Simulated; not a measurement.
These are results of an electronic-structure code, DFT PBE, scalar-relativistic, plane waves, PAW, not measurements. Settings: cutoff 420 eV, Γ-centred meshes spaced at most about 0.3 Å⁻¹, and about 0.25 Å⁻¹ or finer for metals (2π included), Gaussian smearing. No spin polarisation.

These are static total energies at zero pressure.

Compare these two cells of In₃BiO₃, each relaxed at this level.

A.

```
In Bi O
1.0
     3.27371    0.00000    0.00000
     0.00000    3.27371    0.00000
     0.00000    0.00000   11.28781
In Bi O
3 1 3
Direct
  0.00000 0.00000 0.00000
  0.50000 0.50000 0.25825
  0.50000 0.50000 0.74176
  0.00000 0.00000 0.50000
  0.50000 0.50000 0.00000
  0.00000 0.00000 0.18859
  0.00000 0.00000 0.81141
```

B.

```
In Bi O
1.0
     3.34911    0.00000    0.00000
    -1.67456    2.90041    0.00000
     0.00000    0.00000   14.66588
In Bi O
3 1 3
Direct
  0.66667 0.33333 0.02804
  0.00000 0.00000 0.51392
  0.33333 0.66667 0.23125
  0.00000 0.00000 0.72659
  0.33333 0.66667 0.97149
  0.66667 0.33333 0.28928
  0.00000 0.00000 0.13043
```

**Question.** Which form is favoured at zero pressure, and by what margin per atom?

**Answer.** B is lower, by 91 meV/atom. A has space group P4/mmm (No. 123), 17.3 Å³/atom and no gap on its mesh; B has space group P3m1 (No. 156), 20.4 Å³/atom and no gap. Counting O atoms around Bi and In (those within 1.25 times the shortest such distance or 1.15 times the sum of covalent radii, 1.27 where that leaves under three; a plus sign parts nearer from farther groups; the shortest distance is added where it exceeds 1.18 times the sum of covalent radii; a slash parts the counts of unlike sites), A has In 4+1/6, Bi 2 from 3.5 Å and B has In 3 from 3.8 Å/3+3, Bi 3 from 4.1 Å. In A, around In on a site of symmetry 4/mmm lie 2 O at 2.13 Å and 4 O at 2.31 Å; Bi has 4 Bi at 3.27 Å, 2 O at 3.52 Å and 8 In at 3.58 Å; O on a site of symmetry 4/mmm is surrounded by 4 In at 2.31 Å; 2 more sites not described. In B, In on its first site has 3 O at 2.10 Å and 3 O at 2.45 Å; Bi has 1 In at 3.12 Å and 6 Bi at 3.35 Å; around O on its first site lie 3 In at 2.10 Å; 4 more sites not described. Both come from invented guesses. The lowest form computed isn't among them: it has space group R3m (No. 160), 20.7 Å³/atom and lies 50 meV/atom below the best shown.

No dispersion correction is applied, so the spacing and binding between layers, chains or molecules are poorly described (P3m1), and this can change margins and order among such cells. These runs have no spin–orbit coupling, which can matter for Bi. Cells relaxed within their symmetry can be saddle points. Some candidate types were left out of the draw beforehand, so a known form may be missing.
